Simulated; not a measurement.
Theory: DFT PBE, scalar-relativistic, plane waves, PAW. All cells share a 420 eV cutoff and Γ-centred k meshes spaced at most about 0.3 Å⁻¹ (about 0.25 or finer for metals, 2π included). No spin polarisation.

Temperature and zero-point effects are left out.

Question: Order these relaxed structures of LaH₂Rh₃ by energy, lowest first, with the energy over the lowest of them.
1.

```
La H Rh
1.0
     4.54127    0.00000    0.00000
     0.00000    4.54127    0.00000
     0.00000    0.00000    3.76846
La H Rh
1 2 3
Direct
  0.00000 0.00000 0.00000
  0.00000 0.50000 0.00000
  0.50000 0.00000 0.00000
  0.50000 0.50000 0.00000
  0.00000 0.50000 0.50000
  0.50000 0.00000 0.50000
```

2.

```
La H Rh
1.0
     2.31589   -3.98842    0.00000
     2.31589    3.98842    0.00000
     0.00000    0.00000    5.26244
La H Rh
1 2 3
Cartesian
  2.3159 0.0000 2.8115
  1.1579 -1.9942 3.9162
  1.1579 1.9942 3.9162
  2.3159 2.6868 4.9971
  2.3159 -2.6868 4.9971
  2.3159 0.0000 0.3372
```

3.

```
La H Rh
1.0
     2.33841    1.35008    4.23882
    -2.33841    1.35008    4.23882
     0.00000   -2.70017    4.23882
La H Rh
1 2 3
Direct
  0.50000 0.50000 0.50000
  0.14098 0.14098 0.14098
  0.85902 0.85902 0.85902
  0.00000 0.00000 0.00000
  0.29990 0.29990 0.29990
  0.70010 0.70010 0.70010
```

Answer: 3 (0 meV/atom), 2 (64 meV/atom), 1 (94 meV/atom). Forms: cell 3 R-3m; cell 2 Cmm2; cell 1 P4/mmm. Counting H atoms around La and Rh (those within 1.25 times the shortest such distance or 1.15 times the sum of covalent radii; the shortest distance is added where it is long for a bond; a slash parts the counts of unlike sites): cell 3 has La 6, Rh 1/2; cell 2 has La 4, Rh 2/4 from 2.9 Å; cell 1 has La 4, Rh 2/4. All come from invented guesses.

With hydrogen, zero-point motion can shift such differences by 10 meV/atom or more. Cells relaxed within their symmetry can be saddle points. Some candidate types were left out of the draw beforehand, so a known form may be missing.
